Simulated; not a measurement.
These are results of DFT PBE, scalar-relativistic, plane waves, PAW, not measurements. All cells share a 420 eV cutoff and Γ-centred k meshes spaced at most about 0.3 Å⁻¹ (about 0.25 or finer for metals, 2π included). Spin is collinear in cells that carry moments; the others ran without spin or lost their moments.

Each guess is relaxed in cell and atoms at zero pressure, on a coarse mesh first where it starts far from rest and then on a converged one. The steps can't lower the symmetry of the start, but it can rise. Energies are static (0 K, no zero-point motion).

Two unrelaxed guesses for Te3MoF:

Guess 1. (collinear spin from parallel moments)

Space group Pm-3m (No. 221). a = 4.970 Å, b = 4.970 Å, c = 4.970 Å, α = 90.00°, β = 90.00°, γ = 90.00°
| atom | site | symmetry | x | y | z |
| --- | --- | --- | --- | --- | --- |
| Te | 3c | 4/mm.m | 0.5000 | 0.0000 | 0.5000 |
| Mo | 1b | m-3m | 0.5000 | 0.5000 | 0.5000 |
| F | 1a | m-3m | 0.0000 | 0.0000 | 0.0000 |

Guess 2. (collinear spin from parallel moments)

Space group P4/mmm (No. 123). a = 5.185 Å, b = 5.185 Å, c = 5.356 Å, α = 90.00°, β = 90.00°, γ = 90.00°
| atom | site | symmetry | x | y | z |
| --- | --- | --- | --- | --- | --- |
| Te | 1c | 4/mmm | 0.5000 | 0.5000 | 0.0000 |
| Te | 2f | mmm. | 0.0000 | 0.5000 | 0.0000 |
| Mo | 1d | 4/mmm | 0.5000 | 0.5000 | 0.5000 |
| F | 1a | 4/mmm | 0.0000 | 0.0000 | 0.0000 |

**Question.** Which guess leads to the lower structure, and by how much?

**Answer.** Guess 1 ends lower, by 0.65 eV/atom. Guess 1: Pm-3m at 24.6 Å³/atom → Pm-3m (antiperovskite type) at 28.8 Å³/atom; Guess 2: P4/mmm at 28.8 Å³/atom → P4/mmm at 37.2 Å³/atom. Counting F or Te atoms around Mo (for each partner element, those within 1.25 times its shortest distance or 1.15 times the sum of covalent radii, where it is the nearest in units of that sum or under 1.3), the end of guess 1 has Mo 6 and the end of guess 2 has Mo 2. The end of guess 2 holds Te–Te nets (shortest 2.93 Å); in the end of guess 1 the shortest Te–Te distance is 3.71 Å. End of guess 1. Conventional cell: a = 5.243 Å. Te is surrounded by 2 Mo at 2.62 Å, 4 F at 3.71 Å and 8 Te at 3.71 Å; around Mo lie 6 Te at 2.62 Å; around F lie 12 Te at 3.71 Å (long contacts). End of guess 2. Conventional cell: a = 5.862 Å, c = 5.411 Å. Around Te on a site of symmetry 4/mmm lie 2 Mo at 2.71 Å and 4 Te at 2.93 Å; Mo has 2 Te at 2.71 Å; F is surrounded by 4 Te at 2.93 Å (long contacts); 1 more site not described.

Ends held by symmetry can be saddle points. Neither end is the lowest form computed: that has space group P4/mmm (No. 123) and lies 0.40 eV/atom below the better end. Even the lowest of the cells shown lies +0.13 eV/atom against the elements. These runs have no spin–orbit coupling, which can matter for Te. The magnetic state reached may not be the lowest. Some structure types and database cells were kept out of the candidates from the start, so a known form may be missing.
